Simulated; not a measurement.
The calculation used DFT PBE, scalar-relativistic, plane waves, PAW. Cutoff 420 eV, Γ-centred meshes of about 0.25 Å⁻¹ or finer for metals and 0.3 Å⁻¹ for insulators (2π included), Gaussian smearing. No spin polarisation.

All energies are static (0 K, no zero-point motion).

Two relaxed structures of Hf₃F₂:

1.

```
CELL_PARAMETERS angstrom
3.21545 0.00000 0.00000
-1.60772 2.78466 0.00000
0.00000 0.00000 20.93663
ATOMIC_POSITIONS crystal
Hf 0.66667 0.33333 0.86721
Hf 0.33333 0.66667 0.13279
Hf 0.33333 0.66667 0.36721
Hf 0.66667 0.33333 0.63279
Hf 0.00000 0.00000 0.75000
Hf 0.00000 0.00000 0.25000
F 0.33333 0.66667 0.93128
F 0.66667 0.33333 0.06872
F 0.66667 0.33333 0.43128
F 0.33333 0.66667 0.56872
```

2.

```
CELL_PARAMETERS angstrom
-1.65947 1.65947 7.53549
1.65947 -1.65947 7.53549
1.65947 1.65947 -7.53549
ATOMIC_POSITIONS crystal
Hf 0.63993 0.63993 0.00000
Hf 0.36007 0.36007 0.00000
Hf 0.00000 0.00000 0.00000
F 0.75000 0.25000 0.50000
F 0.25000 0.75000 0.50000
```

Question: Which is lower in energy, and by how much?

Answer: Cell 1 is lower, by 120 meV/atom. Cell 1 has space group P6_3/mmc (No. 194), 18.7 Å³/atom and no gap on its mesh; cell 2 has space group I4/mmm (No. 139), 16.6 Å³/atom and no gap. Counting F atoms around Hf (those within 1.25 times the shortest such distance or 1.15 times the sum of covalent radii; the shortest distance is added where it is long for a bond; a slash parts the counts of unlike sites), cell 1 has Hf 3/6 from 4.2 Å and cell 2 has Hf 4/8 from 4.1 Å. In cell 1, Hf on a site of symmetry 3m is surrounded by 3 F at 2.29 Å and 9 Hf at 3.08–3.22 Å; around Hf on a site of symmetry -6m2 lie 12 Hf at 3.08–3.22 Å; around F lie 3 Hf at 2.29 Å. In cell 2, around Hf on a site of symmetry 4mm lie 4 F at 2.35 Å and 8 Hf at 3.16–3.32 Å; Hf on a site of symmetry 4/mmm has 12 Hf at 3.16–3.32 Å; around F lie 4 Hf at 2.35 Å and 4 F at 2.35 Å. Both come from trial cells of a structure search.

Weakly bound directions are ill-defined at this level, which has no dispersion term (P6_3/mmc), and this can change margins and order among such cells. Spin–orbit coupling, which can matter for Hf, is left out. Cells relaxed within their symmetry can be saddle points.

Of two of the runs behind this (PBE cell relaxation; inputs of 5 to 10 atoms), the shorter took 8.9 min of wall time and the longer 16 min, on one thread of Intel Xeon at 2.5 GHz (Skylake/Cascade Lake). Launch command: `dft run input.yaml --threads 1 --pin off --max-ram 2560MiB --backend cpu --events-out ev --progress --plain --runs-dir out`. The hosts were shared, and the program was a development build.
